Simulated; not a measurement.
Computed with DFT PBE, scalar-relativistic, plane waves, PAW. Settings: cutoff 420 eV, Γ-centred meshes spaced at most about 0.3 Å⁻¹, and about 0.25 Å⁻¹ or finer for metals (2π included), Gaussian smearing. No spin polarisation in the final relaxations.

All energies are static (0 K, no zero-point motion). All come from trial cells, and lower structures may exist.

**Question.** These unrelaxed guesses for Ge2N are each relaxed within their symmetry. Order them by the energy at which they end, lowest first.
A.

```cif
data_structure
_symmetry_space_group_name_H-M 'I4/mmm'
_symmetry_Int_Tables_number 139
_cell_length_a 4.2125
_cell_length_b 4.2125
_cell_length_c 5.4614
_cell_angle_alpha 90.000
_cell_angle_beta 90.000
_cell_angle_gamma 90.000
_cell_volume 96.91
loop_
_atom_site_label
_atom_site_type_symbol
_atom_site_symmetry_multiplicity
_atom_site_Wyckoff_symbol
_atom_site_fract_x
_atom_site_fract_y
_atom_site_fract_z
_atom_site_occupancy
Ge1 Ge 4 d 0.00000 0.50000 0.25000 1
N1 N 2 a 0.00000 0.00000 0.00000 1
```

B.

```cif
data_structure
_symmetry_space_group_name_H-M 'P-3m1'
_symmetry_Int_Tables_number 164
_cell_length_a 4.2904
_cell_length_b 4.2904
_cell_length_c 3.0006
_cell_angle_alpha 90.000
_cell_angle_beta 90.000
_cell_angle_gamma 120.000
_cell_volume 47.83
loop_
_atom_site_label
_atom_site_type_symbol
_atom_site_symmetry_multiplicity
_atom_site_Wyckoff_symbol
_atom_site_fract_x
_atom_site_fract_y
_atom_site_fract_z
_atom_site_occupancy
Ge1 Ge 2 d 0.33333 0.66667 0.42000 1
N1 N 1 a 0.00000 0.00000 0.00000 1
```

C.

```cif
data_structure
_symmetry_space_group_name_H-M 'P6_3/mmc'
_symmetry_Int_Tables_number 194
_cell_length_a 2.9803
_cell_length_b 2.9803
_cell_length_c 10.2825
_cell_angle_alpha 90.000
_cell_angle_beta 90.000
_cell_angle_gamma 120.000
_cell_volume 79.10
loop_
_atom_site_label
_atom_site_type_symbol
_atom_site_symmetry_multiplicity
_atom_site_Wyckoff_symbol
_atom_site_fract_x
_atom_site_fract_y
_atom_site_fract_z
_atom_site_occupancy
Ge1 Ge 4 f 0.33333 0.66667 0.39450 1
N1 N 2 d 0.33333 0.66667 0.75000 1
```

**Answer.** B (ends in P-3m1, anti-cadmium iodide type, 0 meV/atom), C (ends in P6_3/mmc, anti-2H molybdenite type, 73 meV/atom), A (ends in I4/mmm, 0.70 eV/atom). Even the lowest end lies +0.52 eV/atom against the elements.

No dispersion correction is applied, so the spacing and binding between layers, chains or molecules are poorly described (P-3m1, P6_3/mmc), and this can change margins and order among such cells. In P-3m1, I4/mmm an odd number of electrons in the primitive cell allows no gap without spin; a larger cell or a magnetic state could open one. A magnetic state wasn't ruled out in cells without spin, among them I4/mmm. Cells relaxed within their symmetry can be saddle points. Some types were kept out of the candidates beforehand, so the set may lack a known form.

Time and hardware: 3 of the runs behind this (PBE cell relaxation; inputs of 3 to 6 atoms) needed 1.9 to 5.9 min of wall time each, on one thread of Intel Xeon at 2.5 GHz (Skylake/Cascade Lake). Launch command: `dft run input.yaml --threads 1 --pin off --max-ram 2560MiB --backend cpu --events-out ev --progress --plain --runs-dir out`. The hosts were shared with other jobs. The program was a development build.
